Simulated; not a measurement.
Computed with an electronic-structure code, DFT PBE, scalar-relativistic, plane waves, PAW. All cells share a 420 eV cutoff and Γ-centred k meshes spaced at most about 0.3 Å⁻¹ (about 0.25 or finer for metals, 2π included). No spin polarisation.

All energies are static (0 K, no zero-point motion).

Compare these two cells of Al3Si2N3, each relaxed at this level.

A.

```
Al Si N
1.0
     3.11072    0.00000    0.00000
     0.00000    3.36847    0.00000
     0.00000    0.00000    9.62081
Al Si N
3 2 3
Direct
  0.50000 0.50000 0.69375
  0.00000 0.00000 0.48196
  0.50000 0.50000 0.26064
  0.00000 0.00000 0.04747
  0.00000 0.50000 0.89297
  0.50000 0.00000 0.59401
  0.00000 0.50000 0.37407
  0.50000 0.00000 0.15512
```

B.

```
Al Si N
1.0
     3.10734    0.00000    0.00000
     0.00000    6.86864    0.00000
     0.00000    0.00000    4.70162
Al Si N
3 2 3
Direct
  0.50000 0.71174 0.47371
  0.50000 0.28826 0.47371
  0.00000 0.50000 0.96983
  0.50000 0.00000 0.75085
  0.00000 0.00000 0.12708
  0.50000 0.50000 0.73312
  0.00000 0.72245 0.23585
  0.00000 0.27755 0.23585
```

Problem. Which would you expect to be lower, and how large is the difference?

Solution. A is lower, by 55 meV/atom. A has space group Pmm2 (No. 25), 12.6 Å³/atom and no gap on its mesh; B has space group Pmm2 (No. 25), 12.5 Å³/atom and no gap. The shortest distance is 1.87 Å (Si–N) in A and 1.90 Å (Al–N) in B. A and B both hold Si–Si chains. In A, around Al on its first site lie 2 N at 1.94 Å and 2 Si at 2.47 Å; Si on its first site is surrounded by 2 N at 1.87 Å and 2 Si at 2.25 Å; N on its first site has 4 Al at 1.89–1.94 Å; 5 more sites not described. In B, Al on a site of symmetry m is surrounded by 3 N at 1.90–1.92 Å and 1 Si at 2.37 Å; around Si on its first site lie 2 Si at 2.35 Å and 2 Al at 2.37 Å; around N on a site of symmetry mm2 lie 4 Al at 1.90–1.91 Å; 3 more sites not described. Both come from invented guesses. The lowest form computed isn't among them: it has space group P3m1 (No. 156), 12.6 Å³/atom and lies 59 meV/atom below the best shown.

Cells relaxed within their symmetry can be saddle points. Some types were kept out of the candidates beforehand, so the set may lack a known form.
